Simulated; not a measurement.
Input and command of a plane-wave DFT calculation:

```yaml
crystal:
  lattice:
    - [3.8084016075, 0.0, 0.0]
    - [0.0, 3.8861240893, 0.0]
    - [0.0, 0.0, 30.0]
  atoms:
    - { symbol: Zn, position: [0.0, 0.0, 0.5] }
    - { symbol: Zn, position: [0.5, 0.5, 0.5] }
    - { symbol: O, position: [0.0, 0.5, 0.5179351388] }
    - { symbol: O, position: [0.5, 0.0, 0.4820648612] }
  periodic: [true, true, false]
basis:
  ecutwfc: 420
kpoints:
  mp_grid: { grid: [8, 8, 1] }
  band_path:
    path:
      - [0, 0, 0]
      - [0.5, 0, 0]
      - [0.5, 0.5, 0]
      - [0, 0.5, 0]
      - [0, 0, 0]
      - [0.5, 0.5, 0]
    npoints: 8
hamiltonian:
  xc: pbe
  dispersion: d3bj
scf:
  occupations: { method: gaussian, width: 0.02 }
output:
  forces: true
  stress: true
  eigenvalues: true
  write_density: true
  write_potential: true
  elf: true
  volumetric_format: npy
relax:
  adjacent_minimum: "off"
  f_tol: 0.01
  max_steps: 40
```

```bash
dft run input.yaml --threads 2 --pin off --max-ram 5120MiB --backend cpu --events-out ev --progress --plain --runs-dir out
```

Processor: Intel(R) Xeon(R) 6975P-C (Granite Rapids), 2 threads, on a host shared with other jobs.

Problem. How long does it run, and how much memory does it take?

Solution. About 48 s on 2 threads of Intel(R) Xeon(R) 6975P-C (Granite Rapids), on a shared host, peak memory 0.76 GiB. It solves 22 bands at 25 k points (the mesh reduced by symmetry) with about 8709 plane waves, in 52 SCF iterations over 10 ionic steps.
